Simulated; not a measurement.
Theory: DFT PBE, scalar-relativistic, plane waves, PAW. All cells share a 420 eV cutoff and Γ-centred k meshes spaced about 0.3 Å⁻¹ or finer (0.25 for metals, 2π included). No spin polarisation in the final relaxations.

These are static total energies at zero pressure. All come from trial cells, and lower structures may exist.

Question: These unrelaxed guesses for Ga₂As₅ are each relaxed within their symmetry. Order them by the energy at which they end, lowest first.
A.

```xyz
14
Lattice="3.9000 0.0000 0.0000 -1.9500 3.3775 0.0000 0.0000 0.0000 23.3000" Properties=species:S:1:pos:R:3 pbc="T T T"
Ga    0.0000    2.2517    3.0010
Ga    1.9500    1.1258   20.2990
Ga    0.0000    2.2517    6.9993
Ga    1.9500    1.1258   16.3007
As    0.0000    0.0000    3.9494
As    0.0000    2.2517    0.5499
As    0.0000    0.0000   19.3507
As    1.9500    1.1258   22.7501
As    1.9500    1.1258    6.0510
As    0.0000    2.2517    9.4505
As    1.9500    1.1258   10.5992
As    0.0000    2.2517   17.2490
As    1.9500    1.1258   13.8495
As    0.0000    2.2517   12.7008
```

B.

```xyz
7
Lattice="1.9500 1.1258 11.6667 -1.9500 1.1258 11.6667 0.0000 -2.2517 11.6667" Properties=species:S:1:pos:R:3 pbc="T T T"
Ga    0.0000    0.0000   24.8500
Ga    0.0000    0.0000   10.1500
As    0.0000    0.0000   14.6650
As    0.0000    0.0000   20.3350
As    0.0000    0.0000    0.0000
As    0.0000    0.0000    5.2150
As    0.0000    0.0000   29.7850
```

C.

```xyz
14
Lattice="3.9000 0.0000 0.0000 -1.9500 3.3775 0.0000 0.0000 0.0000 23.5000" Properties=species:S:1:pos:R:3 pbc="T T T"
Ga    1.9500    1.1258   20.4991
Ga    0.0000    0.0000   17.1010
Ga    0.0000    2.2517    3.0010
Ga    0.0000    0.0000    6.3990
As    0.0000    0.0000   14.0506
As    0.0000    2.2517   12.8004
As    0.0000    0.0000   19.5496
As    0.0000    2.2517   16.1492
As    1.9500    1.1258   22.9501
As    0.0000    0.0000    3.9503
As    1.9500    1.1258    7.3508
As    0.0000    2.2517    0.5499
As    0.0000    0.0000    9.4494
As    1.9500    1.1258   10.6996
```

D.

```xyz
14
Lattice="3.9000 0.0000 0.0000 -1.9500 3.3775 0.0000 0.0000 0.0000 23.5000" Properties=species:S:1:pos:R:3 pbc="T T T"
Ga    0.0000    0.0000   20.4991
Ga    0.0000    2.2517   17.1010
Ga    0.0000    2.2517    3.9503
Ga    1.9500    1.1258    0.5499
As    1.9500    1.1258   12.8004
As    0.0000    2.2517   14.0506
As    0.0000    2.2517   19.5496
As    1.9500    1.1258   16.1492
As    0.0000    0.0000   22.9501
As    1.9500    1.1258    3.0010
As    0.0000    2.2517    6.3990
As    0.0000    0.0000    7.3508
As    0.0000    2.2517    9.4494
As    0.0000    0.0000   10.6996
```

Answer: D (ends in P3m1, 0 meV/atom), C (ends in P-3m1, 57 meV/atom), B (ends in R-3m, 85 meV/atom), A (ends in P-3m1, 106 meV/atom).

Weakly bound directions are ill-defined at this level, which has no dispersion term (P3m1, P-3m1 at 24.4 Å³/atom, R-3m, P-3m1 at 25.1 Å³/atom), and this can change margins and order among such cells. In R-3m an odd number of electrons in the primitive cell allows no gap without spin; a larger cell or a magnetic state could open one. A magnetic state wasn't ruled out in cells without spin, among them R-3m. Cells relaxed within their symmetry can be saddle points. Some candidate types were left out of the draw beforehand, so a known form may be missing.

Cost: 8 of the runs behind this (PBE cell relaxation; inputs of 7 to 14 atoms) took 80 s to 20 min of wall time each (median 4.8 min), on one thread of AMD EPYC 7R43 (Zen 3). Launch command: `dft run input.yaml --threads 1 --pin off --max-ram 2560MiB --backend cpu --events-out ev --progress --plain --runs-dir out`. The hosts were shared, and the program was a development build.
